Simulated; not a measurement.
**Electron scattering at the Σ5 (210) boundary in fcc Cu with Re (substitutional)**

Wanted: what the Σ5 (210) boundary in fcc Cu with Re (substitutional) costs an interconnect.

Program: an electronic-structure code. Level of theory: plane-wave DFT, PBE, PAW files; relaxation of a bicrystal slab with its lowest layers held; PAW set soft_1, in the first sound run; inputs show where later runs differ. Results are calculated unless marked as measured.

## Step 1: Set-up

The cell holds 23 atoms: 22 Cu and 1 Re. Cell: a = 4.427 Å, b = 3.615 Å, c = 29.592 Å, α = 90.0°, β = 90.0°, γ = 65.9°. It derives from Cu. built on the (2 1 0) plane; 2 overlapping atoms removed and the grains opened by 0 Å. Vacuum lies along c.

## Step 2: Relaxing the bicrystal

The boundary is built by mirroring the lower grain in the boundary plane and removing any atoms that overlap; then the Re is put in at the boundary. A thin bicrystal slab is relaxed first, with the lowest layers held and the upper grain free to shift and open.

Contents of input.yaml:

```yaml
crystal:
  lattice:
    - [4.4274037203, 0.0, 0.0]
    - [1.4758012401, 3.2999918941, 0.0]
    - [0.0, 0.0, 29.5915814808]
  atoms:
    - { symbol: Cu, position: [1.0e-10, 0.9999999999, 0.1689669747] }
    - { symbol: Cu, position: [0.6000000001, 0.6999999999, 0.1962831771] }
    - { symbol: Cu, position: [0.2000000001, 0.3999999999, 0.2235993796] }
    - { symbol: Cu, position: [0.8000000001, 0.0999999999, 0.250915582] }
    - { symbol: Cu, position: [0.4000000001, 0.7999999999, 0.2782317844] }
    - { symbol: Cu, position: [1.0e-10, 0.5, 0.3055479868] }
    - { symbol: Cu, position: [0.6000000001, 0.2, 0.3328641892] }
    - { symbol: Cu, position: [0.2, 0.9, 0.3601803916] }
    - { symbol: Cu, position: [0.8, 0.6, 0.3874965941] }
    - { symbol: Cu, position: [0.4, 0.3, 0.4148127965] }
    - { symbol: Re, position: [0.0, 0.0, 0.4421289989] }
    - { symbol: Cu, position: [0.8, 0.6, 0.4967614037] }
    - { symbol: Cu, position: [0.2, 0.9, 0.5240776062] }
    - { symbol: Cu, position: [0.6000000001, 0.2, 0.5513938086] }
    - { symbol: Cu, position: [1.0e-10, 0.5, 0.578710011] }
    - { symbol: Cu, position: [0.4000000001, 0.7999999999, 0.6060262134] }
    - { symbol: Cu, position: [0.8000000001, 0.0999999999, 0.6333424158] }
    - { symbol: Cu, position: [0.2000000001, 0.3999999999, 0.6606586182] }
    - { symbol: Cu, position: [0.6000000001, 0.6999999999, 0.6879748207] }
    - { symbol: Cu, position: [1.0e-10, 0.9999999999, 0.7152910231] }
    - { symbol: Cu, position: [0.4000000002, 0.2999999999, 0.7426072255] }
    - { symbol: Cu, position: [0.8000000002, 0.5999999999, 0.7699234279] }
    - { symbol: Cu, position: [0.2000000002, 0.8999999999, 0.7972396303] }
kpoints:
  mp_grid: { grid: [7, 7, 1] }
hamiltonian:
  xc: pbe
  pseudopotentials: { kind: paw, paw: { folder: soft_1 } }
scf:
  occupations: { method: fermi_dirac, width: 0.1 }
relax:
  f_tol: 0.03
  max_steps: 80
  constraints: [{ sites: [0, 1, 2, 3] }]
```

Launch:

```
$ dft run input.yaml --threads 4 --pin off --max-ram 15360MiB --backend cpu --events-out ev --progress --plain --runs-dir out
```

Numbers of over 12 decimals in the logs are rounded to 6 here.

What it wrote:

```text
Engine: dft, aarch64-unknown-linux-gnu
Pseudopotentials: kind: paw
Pseudopotential: Cu, paw, valence charge 19, recommended cutoff 420 eV (normal), soft_1/Cu.paw
Pseudopotential: Re, paw, valence charge 15, recommended cutoff 420 eV (normal), soft_1/Re.paw
Functional definition: PBE
  parameter kappa = 0.804
  parameter beta = 0.066725
  exchange = pbe_x(kappa = kappa, mu = beta*pi^2/3)
  correlation = pbe_c(beta = beta)
Crystal: 23 atoms, lattice volume = 432.345 Å³
Basis set: ecut = 420 eV, 8449 PW (Γ), exchange–correlation on 60×50×400 points (8 copies of the dense FFT grid, shifted against one another)
Bands: 260, of which v1, the nominal top of the filled ones, is band 217 counted from 1 (216 counted from 0)
Symmetry: 2 space group operations
Space group: Cm (ITA 8), of the structure as read, at distance tolerance 7.6e-5 Å
k-points: 16 of 49 (time reversal used)
Non-local potential: Cu, projectors of the file, l = 0: 3, l = 1: 2, l = 2: 3, l = 3: 1
Non-local potential: Re, projectors of the file, l = 0: 3, l = 1: 2, l = 2: 2, l = 3: 1
PAW form: soft (Blöchl's): semilocal exchange-correlation on the pseudo side does not see the compensation charge
PAW one-centre angular grid: Cu, 590 points (default); XC on 64 Gauss nodes
PAW one-centre angular grid: Re, 590 points (default); XC on 64 Gauss nodes
Initial density: superposition of atomic densities (neutral atoms: chi_scale 0, normalization atom)
Initial wavefunctions: pseudopotential atomic-orbital guess
Functional: x = pbe(κ = 0.804, μ = 0.219515), c = pbe(β = 0.066725)
SCF iter   1: F=—  HF=-156640.223061 eV  |F-HF|=—  |Δ(HF+E_count)|=         —  Δρ=2.29e-1  dr2=2.35e2  ethr=3.10e-3  ⟨swp⟩=6.0  Hψ=15292  notcnv=0  defer=157
preconditioner: auto → LDOS  [metal: Δε(μ)=0.019 eV  Ē_g=7.794 eV  σ=0.100 eV  W_gap=0.05  n_scr=142 (ndim 8)  ℏωp=28.2 eV  f_vac=0.322  D(μ)=16.38/eV (n_scr^D=130)  β→1.0]
SCF iter   2: F=—  HF=-156758.268787 eV  |F-HF|=—  |Δ(HF+E_count)|=    1.18e2  Δρ=4.10e-1  dr2=5.37e2  ethr=3.10e-3  ⟨swp⟩=4.0  Hψ=13100  notcnv=0  defer=394  recentre
SCF iter   3: F=—  HF=-156619.624093 eV  |F-HF|=—  |Δ(HF+E_count)|=    1.39e2  Δρ=5.44e-2  dr2=5.61e1  ethr=3.10e-3  ⟨swp⟩=4.0  Hψ=10824  notcnv=0  defer=460
SCF iter   4: F=—  HF=-156616.863960 eV  |F-HF|=—  |Δ(HF+E_count)|=    2.76e0  Δρ=1.46e-2  dr2=8.95e-1  ethr=3.10e-3  ⟨swp⟩=2.9  Hψ=6245  notcnv=0  defer=426
SCF iter   5: F=—  HF=-156616.853793 eV  |F-HF|=—  |Δ(HF+E_count)|=   1.02e-2  Δρ=8.97e-3  dr2=3.16e-1  ethr=2.07e-4  ⟨swp⟩=2.0  Hψ=7598  notcnv=0  defer=427
SCF iter   6: F=—  HF=-156616.842090 eV  |F-HF|=—  |Δ(HF+E_count)|=   1.17e-2  Δρ=5.16e-3  dr2=1.23e-1  ethr=7.31e-5  ⟨swp⟩=2.0  Hψ=6011  notcnv=0  defer=427
SCF iter   7: F=—  HF=-156616.843144 eV  |F-HF|=—  |Δ(HF+E_count)|=   1.05e-3  Δρ=3.08e-3  dr2=4.64e-2  ethr=2.85e-5  ⟨swp⟩=2.0  Hψ=5530  notcnv=0  defer=427
SCF iter   8: F=—  HF=-156616.842269 eV  |F-HF|=—  |Δ(HF+E_count)|=   8.75e-4  Δρ=9.96e-4  dr2=6.52e-3  ethr=1.07e-5  ⟨swp⟩=2.2  Hψ=5657  notcnv=0  defer=427
SCF iter   9: F=—  HF=-156616.841944 eV  |F-HF|=—  |Δ(HF+E_count)|=   3.25e-4  Δρ=5.78e-4  dr2=1.74e-3  ethr=1.50e-6  ⟨swp⟩=2.1  Hψ=5569  notcnv=0  defer=427
SCF iter  10: F=—  HF=-156616.842106 eV  |F-HF|=—  |Δ(HF+E_count)|=   1.62e-4  Δρ=3.75e-4  dr2=6.08e-4  ethr=4.02e-7  ⟨swp⟩=2.1  Hψ=5115  notcnv=0  defer=427
SCF iter  11: F=—  HF=-156616.842150 eV  |F-HF|=—  |Δ(HF+E_count)|=   4.34e-5  Δρ=1.73e-4  dr2=1.23e-4  ethr=1.40e-7  ⟨swp⟩=2.1  Hψ=5525  notcnv=0  defer=427
SCF iter  12: F=—  HF=-156616.842162 eV  |F-HF|=—  |Δ(HF+E_count)|=   1.30e-5  Δρ=7.83e-5  dr2=2.33e-5  ethr=2.83e-8  ⟨swp⟩=2.0  Hψ=5692  notcnv=0  defer=427
SCF iter  13: F=-156616.842159 eV  HF=-156616.842165 eV  |F-HF|=5.96e-6  |Δ(HF+E_count)|=   2.16e-6  Δρ=3.72e-5  dr2=7.66e-6  ethr=5.20e-9  ⟨swp⟩=4.0  Hψ=12916  notcnv=0
SCF 1 converged in 13 iterations: F = -156616.842159 eV  dr2 = 7.66e-6
  greatest PAW one-centre occupation: 1.000 electrons in one spin orbital (limit 2), on the Cu atom at site 22 (counted from 0), in its partial waves of l = 0
relax step   1: F+E_penalty+E_count = -156616.84215867 eV  Δ(F+E_penalty+E_count) = +0.000e0 eV  max|allowed force component| = 5.590e-1 eV/Å  Δτ_max = 0.0000 Å  (13 SCF iters, dr2 threshold 2.25e-5 eV, accepted)
Initial density: handed on by an earlier stage of this run
Initial wavefunctions: those handed on with the density
iter 1 solved again at ethr=5.82e-5 eV; its pass at ethr=3.10e-3 eV (dr2=2.52e-1 eV) is discarded
SCF iter   1: F=—  HF=-156616.992935 eV  |F-HF|=—  |Δ(HF+E_count)|=         —  Δρ=8.28e-3  dr2=1.80e-1  ethr=5.82e-5  ⟨swp⟩=1.9  Hψ=14442  notcnv=0  defer=431
preconditioner: auto → LDOS  [metal: Δε(μ)=0.019 eV  Ē_g=8.595 eV  σ=0.100 eV  W_gap=0.05  n_scr=142 (ndim 8)  ℏωp=28.2 eV  f_vac=0.320  D(μ)=11.49/eV (n_scr^D=94)  β→1.0]
SCF iter   2: F=—  HF=-156616.954795 eV  |F-HF|=—  |Δ(HF+E_count)|=   3.81e-2  Δρ=6.21e-3  dr2=1.12e-1  ethr=4.17e-5  ⟨swp⟩=2.0  Hψ=7136  notcnv=0  defer=431
SCF iter   3: F=—  HF=-156616.953045 eV  |F-HF|=—  |Δ(HF+E_count)|=   1.75e-3  Δρ=6.72e-3  dr2=1.25e-1  ethr=2.58e-5  ⟨swp⟩=2.1  Hψ=7318  notcnv=0  defer=431
SCF iter   4: F=—  HF=-156616.933735 eV  |F-HF|=—  |Δ(HF+E_count)|=   1.93e-2  Δρ=2.61e-3  dr2=1.88e-2  ethr=2.58e-5  ⟨swp⟩=2.0  Hψ=5570  notcnv=0  defer=431
SCF iter   5: F=—  HF=-156616.930398 eV  |F-HF|=—  |Δ(HF+E_count)|=   3.34e-3  Δρ=1.13e-3  dr2=3.68e-3  ethr=4.33e-6  ⟨swp⟩=2.0  Hψ=7519  notcnv=0  defer=431
SCF iter   6: F=—  HF=-156616.929754 eV  |F-HF|=—  |Δ(HF+E_count)|=   6.43e-4  Δρ=1.98e-4  dr2=2.56e-4  ethr=8.49e-7  ⟨swp⟩=2.0  Hψ=5725  notcnv=0  defer=431
SCF iter   7: F=—  HF=-156616.929746 eV  |F-HF|=—  |Δ(HF+E_count)|=   8.06e-6  Δρ=1.32e-4  dr2=1.20e-4  ethr=5.90e-8  ⟨swp⟩=2.0  Hψ=6030  notcnv=0  defer=431
SCF iter   8: F=—  HF=-156616.929745 eV  |F-HF|=—  |Δ(HF+E_count)|=   1.51e-6  Δρ=6.99e-5  dr2=3.95e-5  ethr=2.78e-8  ⟨swp⟩=2.1  Hψ=5275  notcnv=0  defer=431
SCF iter   9: F=-156616.929744 eV  HF=-156616.929745 eV  |F-HF|=1.16e-6  |Δ(HF+E_count)|=   2.01e-7  Δρ=2.06e-5  dr2=2.35e-6  ethr=4.51e-9  ⟨swp⟩=3.8  Hψ=11745  notcnv=0
SCF 2 converged in 9 iterations: F = -156616.929744 eV  dr2 = 2.35e-6
  greatest PAW one-centre occupation: 1.000 electrons in one spin orbital (limit 2), on the Cu atom at site 0 (counted from 0), in its partial waves of l = 0
relax step   2: F+E_penalty+E_count = -156616.92974392 eV  Δ(F+E_penalty+E_count) = -8.759e-2 eV  max|allowed force component| = 3.357e-1 eV/Å  Δτ_max = 0.0657 Å  (9 SCF iters, dr2 threshold 1.95e-5 eV, accepted)
[...]
relax step  11: F+E_penalty+E_count = -156617.39298332 eV  Δ(F+E_penalty+E_count) = -9.551e-3 eV  max|allowed force component| = 8.377e-2 eV/Å  Δτ_max = 0.1906 Å  (9 SCF iters, dr2 threshold 7.06e-6 eV, accepted)
relax step  12: F+E_penalty+E_count = -156617.41648897 eV  Δ(F+E_penalty+E_count) = -2.351e-2 eV  max|allowed force component| = 3.096e-1 eV/Å  Δτ_max = 0.1924 Å  (10 SCF iters, dr2 threshold 6.97e-6 eV, accepted)
relax step  13: F+E_penalty+E_count = -156617.45311415 eV  Δ(F+E_penalty+E_count) = -3.663e-2 eV  max|allowed force component| = 5.334e-1 eV/Å  Δτ_max = 0.1901 Å  (9 SCF iters, dr2 threshold 9.52e-5 eV, accepted)
relax step  14: F+E_penalty+E_count = -156617.51987158 eV  Δ(F+E_penalty+E_count) = -6.676e-2 eV  max|allowed force component| = 4.623e-1 eV/Å  Δτ_max = 0.2000 Å  (9 SCF iters, dr2 threshold 1.00e-4 eV, accepted)
relax step  15: F+E_penalty+E_count = -156617.58618589 eV  Δ(F+E_penalty+E_count) = -6.631e-2 eV  max|allowed force component| = 2.117e-1 eV/Å  Δτ_max = 0.1947 Å  (9 SCF iters, dr2 threshold 1.00e-4 eV, accepted)
relax step  16: F+E_penalty+E_count = -156617.64563757 eV  Δ(F+E_penalty+E_count) = -5.945e-2 eV  max|allowed force component| = 7.677e-2 eV/Å  Δτ_max = 0.1926 Å  (10 SCF iters, dr2 threshold 9.39e-6 eV, accepted)
relax step  17: F+E_penalty+E_count = -156617.66071291 eV  Δ(F+E_penalty+E_count) = -1.508e-2 eV  max|allowed force component| = 1.358e-1 eV/Å  Δτ_max = 0.1949 Å  (12 SCF iters, accepted)
relax step  18: F+E_penalty+E_count = -156617.67280094 eV  Δ(F+E_penalty+E_count) = -1.209e-2 eV  max|allowed force component| = 1.096e-1 eV/Å  Δτ_max = 0.1590 Å  (10 SCF iters, dr2 threshold 2.42e-6 eV, accepted)
relax step  19: F+E_penalty+E_count = -156617.67838373 eV  Δ(F+E_penalty+E_count) = -5.583e-3 eV  max|allowed force component| = 5.017e-2 eV/Å  Δτ_max = 0.1685 Å  (9 SCF iters, dr2 threshold 7.84e-6 eV, accepted)
relax step  20: F+E_penalty+E_count = -156617.68127669 eV  Δ(F+E_penalty+E_count) = -2.893e-3 eV  max|allowed force component| = 6.089e-2 eV/Å  Δτ_max = 0.1351 Å  (12 SCF iters, accepted)
relax step  21: F+E_penalty+E_count = -156617.68201863 eV  Δ(F+E_penalty+E_count) = -7.419e-4 eV  max|allowed force component| = 3.521e-2 eV/Å  Δτ_max = 0.0421 Å  (11 SCF iters, accepted)
SCF iter   1: F=—  HF=-156617.684508 eV  |F-HF|=—  |Δ(HF+E_count)|=         —  Δρ=1.25e-3  dr2=3.54e-3  ethr=1.10e-5  ⟨swp⟩=3.0  Hψ=7294  notcnv=0  defer=426
preconditioner: auto → LDOS  [metal: Δε(μ)=0.022 eV  Ē_g=8.615 eV  σ=0.100 eV  W_gap=0.06  n_scr=142 (ndim 8)  ℏωp=28.2 eV  f_vac=0.324  D(μ)=10.77/eV (n_scr^D=82)  β→1.0]
SCF iter   2: F=—  HF=-156617.683093 eV  |F-HF|=—  |Δ(HF+E_count)|=   1.42e-3  Δρ=4.37e-4  dr2=8.11e-4  ethr=8.17e-7  ⟨swp⟩=2.2  Hψ=7900  notcnv=0  defer=426
SCF iter   3: F=—  HF=-156617.682909 eV  |F-HF|=—  |Δ(HF+E_count)|=   1.84e-4  Δρ=2.95e-4  dr2=2.35e-4  ethr=1.87e-7  ⟨swp⟩=2.6  Hψ=7146  notcnv=0  defer=426
SCF iter   4: F=—  HF=-156617.682871 eV  |F-HF|=—  |Δ(HF+E_count)|=   3.83e-5  Δρ=1.08e-4  dr2=3.46e-5  ethr=5.42e-8  ⟨swp⟩=2.4  Hψ=7352  notcnv=0  defer=426
SCF iter   5: F=—  HF=-156617.682566 eV  |F-HF|=—  |Δ(HF+E_count)|=   3.04e-4  Δρ=3.76e-5  dr2=4.92e-6  ethr=7.98e-9  ⟨swp⟩=2.8  Hψ=6312  notcnv=0  defer=426
SCF iter   6: F=—  HF=-156617.682566 eV  |F-HF|=—  |Δ(HF+E_count)|=   3.46e-7  Δρ=1.06e-5  dr2=7.37e-7  ethr=1.14e-9  ⟨swp⟩=2.1  Hψ=6185  notcnv=0  defer=426
SCF iter   7: F=—  HF=-156617.682566 eV  |F-HF|=—  |Δ(HF+E_count)|=   1.29e-8  Δρ=4.88e-6  dr2=1.70e-7  ethr=1.70e-10  ⟨swp⟩=2.0  Hψ=5690  notcnv=0  defer=426
SCF iter   8: F=-156617.682566 eV  HF=-156617.682566 eV  |F-HF|=5.22e-8  |Δ(HF+E_count)|=   1.84e-8  Δρ=3.97e-6  dr2=6.43e-8  ethr=2.31e-11  ⟨swp⟩=4.0  Hψ=12944  notcnv=0
SCF 22 converged in 8 iterations: F = -156617.682566 eV  dr2 = 6.43e-8
relax step  22: F+E_penalty+E_count = -156617.68256589 eV  Δ(F+E_penalty+E_count) = -5.473e-4 eV  max|allowed force component| = 8.966e-3 eV/Å  Δτ_max = 0.0155 Å  (8 SCF iters, accepted)
SCF converged after 8 iterations
Free energy (F): -156617.682566 eV
Harris-Foulkes:  -156617.682566 eV  (|F-HF|=5.22e-8)
Internal energy: -156617.328327 eV  (E = F + TS)
E sigma→0 (E₀):  -156617.505446 eV
Entropy (-TS):   -0.354239 eV (-15.402 meV/atom)
Fermi energy:    9.084127 eV
--- Per-component energies (eV) ---
  E_band       = -11367.311734
  E_kinetic    = 6270.367716
  E_local      = -751626.229912  (includes V_loc(G=0)·N_el)
  E_nonlocal   = 19677.028528
  E_hartree    = 366518.019832
  E_xc         = -1863.326448
  E_vxc        = -2234.917588  (∫ρ·V_xc dr)
  E_paw        = -48649.123008  (= ΣΔE_a)
  E_vpaw       = -16489.559801  (= ΣTr[D̂ρ^β])
  E_aug_tail   = 0.021832  (compensation charges beyond the density's cutoff)
  E_ewald      = 253055.913134
  E_smearing   = -0.354239  (= −TS)
  E_closure    = -0.000000  (closes the sum)
  Σ components = -156617.682566   (vs F -156617.682566, Δ=0.00e0)
--- Forces (eV/Å), atoms counted from 1 ---
  atom   1  Cu    -0.02692166     0.01203973     0.53058865
  atom   2  Cu     0.03243218    -0.01450411    -0.07201028
  atom   3  Cu     0.00209985    -0.00093908    -0.36082236
  atom   4  Cu    -0.00703120     0.00314445    -0.08789715
  atom   5  Cu     0.00104249    -0.00046621    -0.00129842
  atom   6  Cu    -0.00054084     0.00024187    -0.00291064
  atom   7  Cu    -0.00150107     0.00067130     0.00097334
  atom   8  Cu     0.00244214    -0.00109216    -0.00695654
  atom   9  Cu     0.00311376    -0.00139252     0.00149389
  atom  10  Cu    -0.00002276     0.00001018    -0.00310978
  atom  11  Re    -0.00896557     0.00400952    -0.00213812
  atom  12  Cu     0.00134838    -0.00060301    -0.00633597
  atom  13  Cu     0.00336967    -0.00150696     0.00165989
  atom  14  Cu    -0.00095998     0.00042932     0.00729359
  atom  15  Cu     0.00096532    -0.00043170    -0.00083031
  atom  16  Cu     0.00459423    -0.00205460    -0.00514457
  atom  17  Cu    -0.00752717     0.00336625    -0.00272271
  atom  18  Cu    -0.00072687     0.00032507     0.00687256
  atom  19  Cu     0.00330384    -0.00147752     0.00692786
  atom  20  Cu     0.00342045    -0.00152967    -0.00034597
  atom  21  Cu    -0.00113641     0.00050822    -0.00105476
  atom  22  Cu     0.00027617    -0.00012351     0.00009160
  atom  23  Cu    -0.00288674     0.00129099    -0.00234352
  max |Σ_I F_I| component: 1.88e-4 eV/Å
--- Relaxed structure (22 steps of the walk, 22 accepted, 0 SCFs on fresh bases) ---
  F+E_penalty+E_count = -156617.68256589 eV   max|allowed force component| = 8.966e-3 eV/Å
  atoms:
    - { symbol: Cu, position: [9.999989725173464e-11, 1.000000, 0.1689669747] }
    - { symbol: Cu, position: [0.6000000001, 0.700000, 0.1962831771] }
    - { symbol: Cu, position: [0.2000000001, 0.400000, 0.223599] }
    - { symbol: Cu, position: [0.800000, 0.100000, 0.250916] }
    - { symbol: Cu, position: [0.402860, 0.798570, 0.279206] }
    - { symbol: Cu, position: [0.00378535, 0.498107, 0.306225] }
    - { symbol: Cu, position: [0.607500, 0.196250, 0.333871] }
    - { symbol: Cu, position: [0.207287, 0.896357, 0.361783] }
    - { symbol: Cu, position: [0.811311, 0.594345, 0.389976] }
    - { symbol: Cu, position: [0.422602, 0.288699, 0.418385] }
    - { symbol: Re, position: [0.024000, -0.012000, 0.447365] }
    - { symbol: Cu, position: [0.617495, 0.691253, 0.477604] }
    - { symbol: Cu, position: [-0.165845, 1.082923, 0.529198] }
    - { symbol: Cu, position: [0.230194, 0.384903, 0.507560] }
    - { symbol: Cu, position: [-0.565574, 0.782787, 0.567827] }
    - { symbol: Cu, position: [-0.189404, 1.094702, 0.607286] }
    - { symbol: Cu, position: [0.212736, 0.393632, 0.625821] }
    - { symbol: Cu, position: [-0.394757, 0.697378, 0.656557] }
    - { symbol: Cu, position: [0.011587, 0.994207, 0.685019] }
    - { symbol: Cu, position: [-0.593913, 1.296956, 0.710916] }
    - { symbol: Cu, position: [-0.186061, 0.593031, 0.740648] }
    - { symbol: Cu, position: [0.210613, 0.894693, 0.767042] }
    - { symbol: Cu, position: [-0.393695, 1.196847, 0.789621] }
```

The job ended after 35 min (4 threads of Arm Neoverse V1, shared host; peak memory 3.1 GiB; 2.3 h of CPU time).

Step by step:

```
step  energy less that of the first step (eV)  largest force component (eV/Å)
   1                                   0.0000                          0.5590
   2                                  -0.0876                          0.3357
   3                                  -0.2444                          0.3720
   4                                  -0.3867                          0.3139
   5                                  -0.4231                          0.3596
   6                                  -0.4813                          0.0627
   7                                  -0.5045                          0.0515
   8                                  -0.5227                          0.0245
   9                                  -0.5340                          0.0602
  10                                  -0.5413                          0.0840
  11                                  -0.5508                          0.0838
  12                                  -0.5743                          0.3096
  13                                  -0.6110                          0.5334
  14                                  -0.6777                          0.4623
  15                                  -0.7440                          0.2117
  16                                  -0.8035                          0.0768
  17                                  -0.8186                          0.1358
  18                                  -0.8306                          0.1096
  19                                  -0.8362                          0.0502
  20                                  -0.8391                          0.0609
  21                                  -0.8399                          0.0352
  22                                  -0.8404                          0.0090
```

Forces are held to the 2 operations that the run works with; a distortion that breaks them can't arise in this run.

The atoms that moved most (Å):

```
atom      dx     dy      dz  length
Cu23  -2.190  0.980  -0.225   2.410
Cu18  -2.194  0.981  -0.121   2.407
Cu20  -2.191  0.980  -0.129   2.404
Cu17  -2.167  0.969  -0.223   2.384
Cu22  -2.175  0.972  -0.085   2.384
Cu16  -2.175  0.973   0.037   2.382
Cu19  -2.171  0.971  -0.087   2.380
Cu21  -2.162  0.967  -0.058   2.369
```

The relaxed structure:

```cif
data_structure
_symmetry_space_group_name_H-M 'P 1'
_symmetry_Int_Tables_number 1
_cell_length_a 4.4274
_cell_length_b 3.6150
_cell_length_c 29.5916
_cell_angle_alpha 90.000
_cell_angle_beta 90.000
_cell_angle_gamma 65.905
_cell_volume 432.34
loop_
_atom_site_label
_atom_site_type_symbol
_atom_site_fract_x
_atom_site_fract_y
_atom_site_fract_z
_atom_site_occupancy
Cu1 Cu 0.00000 0.00000 0.16897 1
Cu2 Cu 0.60000 0.70000 0.19628 1
Cu3 Cu 0.20000 0.40000 0.22360 1
Cu4 Cu 0.80000 0.10000 0.25092 1
Cu5 Cu 0.40286 0.79857 0.27921 1
Cu6 Cu 0.00379 0.49811 0.30623 1
Cu7 Cu 0.60750 0.19625 0.33387 1
Cu8 Cu 0.20729 0.89636 0.36178 1
Cu9 Cu 0.81131 0.59434 0.38998 1
Cu10 Cu 0.42260 0.28870 0.41838 1
Re11 Re 0.02400 0.98800 0.44736 1
Cu12 Cu 0.61749 0.69125 0.47760 1
Cu13 Cu 0.83415 0.08292 0.52920 1
Cu14 Cu 0.23019 0.38490 0.50756 1
Cu15 Cu 0.43443 0.78279 0.56783 1
Cu16 Cu 0.81060 0.09470 0.60729 1
Cu17 Cu 0.21274 0.39363 0.62582 1
Cu18 Cu 0.60524 0.69738 0.65656 1
Cu19 Cu 0.01159 0.99421 0.68502 1
Cu20 Cu 0.40609 0.29696 0.71092 1
Cu21 Cu 0.81394 0.59303 0.74065 1
Cu22 Cu 0.21061 0.89469 0.76704 1
Cu23 Cu 0.60631 0.19685 0.78962 1
```

This step gave:

```yaml
free_energy: -156617.6826 eV
energy_at_zero_smearing: -156617.5054 eV
fermi_energy: 9.084 eV
```

The largest force component on a free atom ends at 0.0090 eV/Å, under the tolerance of 0.03, after 22 steps.

(Continued in part 2 of 2.)

[Logs are printed without paths, hosts, clocks, repeated set-up lines and the standing remarks that a program may print on its own settings, such as how far it seeks lower states.]

[Hosts, paths, dates, database ids (printed as entryN), source tags and the programs' standing remarks are cut or masked in the printed files.]
